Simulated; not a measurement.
**Convergence notes, G0W0 on CsH (CsCl type)**

CsH, CsCl type, relaxed with r2SCAN; one-shot G0W0 without spin-orbit coupling. Note: simulated data, non-magnetic, for a generated structure that need not be the stable one.

```cif
data_structure
_symmetry_space_group_name_H-M 'Pm-3m'
_symmetry_Int_Tables_number 221
_cell_length_a 3.8131
_cell_length_b 3.8131
_cell_length_c 3.8131
_cell_angle_alpha 90.000
_cell_angle_beta 90.000
_cell_angle_gamma 90.000
_cell_volume 55.44
loop_
_atom_site_label
_atom_site_type_symbol
_atom_site_symmetry_multiplicity
_atom_site_Wyckoff_symbol
_atom_site_fract_x
_atom_site_fract_y
_atom_site_fract_z
_atom_site_occupancy
Cs1 Cs 1 a 0.00000 0.00000 0.00000 1
H1 H 1 b 0.50000 0.50000 0.50000 1
```

Gaps are read over the mesh points alone. G0W0 values are finite-basis, finite-mesh values.

| start | potentials | frequency model | mesh | empty bands | screening cutoff (eV) | Kohn-Sham gap (eV) | G0W0 gap (eV) | rough cost |
| --- | --- | --- | --- | --- | --- | --- | --- | --- |
| r2SCAN | PAW | contour deformation | 4×4×4 | 90 | 80 | 3.18 | 4.70 | 10 core-seconds |
| r2SCAN | PAW | contour deformation | 4×4×4 | 208 | 140 | 3.18 | 4.77 | 40 core-seconds |
| r2SCAN | PAW | contour deformation | 4×4×4 | 383 | 210 | 3.18 | 4.79 | 2 core-minutes |
| HSE06 | PAW | contour deformation | 4×4×4 | 208 | 140 | 3.62 | 5.01 | 90 core-seconds |
| LDA | PAW | contour deformation | 4×4×4 | 208 | 140 | 2.30 | 4.31 | 27 core-seconds |
| PBE | PAW | contour deformation | 4×4×4 | 208 | 140 | 2.68 | 4.41 | 27 core-seconds |
| r2SCAN | PAW | Godby-Needs pole | 4×4×4 | 208 | 140 | 3.18 | 4.86 | 50 core-seconds |
| r2SCAN | PAW | contour deformation | 6×6×6 | 90 | 80 | 3.18 | 4.71 | 40 core-seconds |
| r2SCAN | norm-conserving | contour deformation | 4×4×4 | 208 | 140 | 3.18 | 4.77 | 80 core-seconds |

G0W0 moves the gap on the mesh from 3.18 eV (r2SCAN) to 4.79 eV (R to X). Renormalisation factors Z lie between 0.74 and 0.83.

Raising bands and cutoff together moves the gap by +0.07 eV (80 to 140 eV), then +0.02 eV (140 to 210 eV); the last step is small, which bounds nothing strictly. Starting from HSE06 (3.62 eV against r2SCAN's 3.18 eV) gives 5.01 eV, +0.24 eV from G0W0@r2SCAN at the same screening cutoff. Starting from LDA (2.30 eV against r2SCAN's 3.18 eV) gives 4.31 eV, -0.46 eV from G0W0@r2SCAN at the same screening cutoff. Starting from PBE (2.68 eV against r2SCAN's 3.18 eV) gives 4.41 eV, -0.36 eV from G0W0@r2SCAN at the same screening cutoff. The Godby-Needs plasmon pole differs from contour deformation by +0.09 eV. A 6×6×6 mesh in place of 4×4×4 changes the opening over r2SCAN by +0.01 eV (the gap on the mesh by +0.01 eV). Norm-conserving potentials (wave cutoff 1180 eV against 500 eV) shift the quasiparticle gap by 0.00 eV and the r2SCAN gap by 0.00 eV. r2SCAN runs take a wave cutoff of 500 eV.

Hardware for the timed runs behind this: 2 threads of Arm Neoverse V2. The hosts were shared with other jobs. The program was a development build.
